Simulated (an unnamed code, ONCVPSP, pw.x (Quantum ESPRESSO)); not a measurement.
# pw.x on fcc Ti: one setting changed

Potential: optimised norm-conserving Vanderbilt (ONCV), ONCVPSP 4.0.1.1 (patched build), PBE; core [Ne], reference 3s2 3p6 3d2 4s2; waves: 3s+4s: rc 1.85 bohr, ncon 4, nbas 8, qcut 5.6 1/bohr, 2 projectors; 3p: rc 1.50 bohr, ncon 5, nbas 9, qcut 8.7 1/bohr, 1 projector; 3d: rc 1.60 bohr, ncon 4, nbas 7, qcut 10.9 1/bohr, 2 projectors, debl 3.9 Ha; local part: polynomial inside 1.10 bohr (lpopt 4, dvloc0 3 Ha); core correction: none.

The reference run (k-mesh 14³, cutoffs 105/420 Ry, Fermi–Dirac 0.01 Ry, mixing_beta 0.4, conv_thr 1e-9, no spin) gives -0.22 GPa at 17.482 Å³/atom, where all-electron LAPW gives -0.10 GPa. This run, with its own iteration cap, changes ecutrho/ecutwfc to 1, a wrong or extreme entry chosen on purpose.

```
&control
  calculation='scf', prefix='x', pseudo_dir='./', outdir='./tmp', tstress=.true., disk_io='none'
/
&system
  ibrav=0, nat=1, ntyp=1, ecutwfc=105, ecutrho=105, nbnd=14,
  occupations='smearing', smearing='fd', degauss=0.01
/
&electrons
  conv_thr=1e-09, mixing_beta=0.4, electron_maxstep=70
/
ATOMIC_SPECIES
Ti 1.0 Ti.UPF
CELL_PARAMETERS angstrom
  0.00000000 2.05993590 2.05993590
  2.05993590 0.00000000 2.05993590
  2.05993590 2.05993590 0.00000000
ATOMIC_POSITIONS crystal
Ti 0.0000 0.0000 0.0000
K_POINTS automatic
14 14 14 0 0 0
```

```bash
pw.x < Ti.scf.in > Ti.scf.out
```

Question: How does the run end?

Answer: It stops with "set_cutoff: ecutrho <= ecutwfc?!?".

```
Error in routine set_cutoff (1):
     ecutrho <= ecutwfc?!?
```

One of the runs behind this, made with ONCVPSP, took 3.2 s (wall time) on one thread of Arm Neoverse V2. Command: `oncvpsp.x < Ti.dat > Ti.out`. The host was shared, so the time is rough. Quantum ESPRESSO was version 7.5.
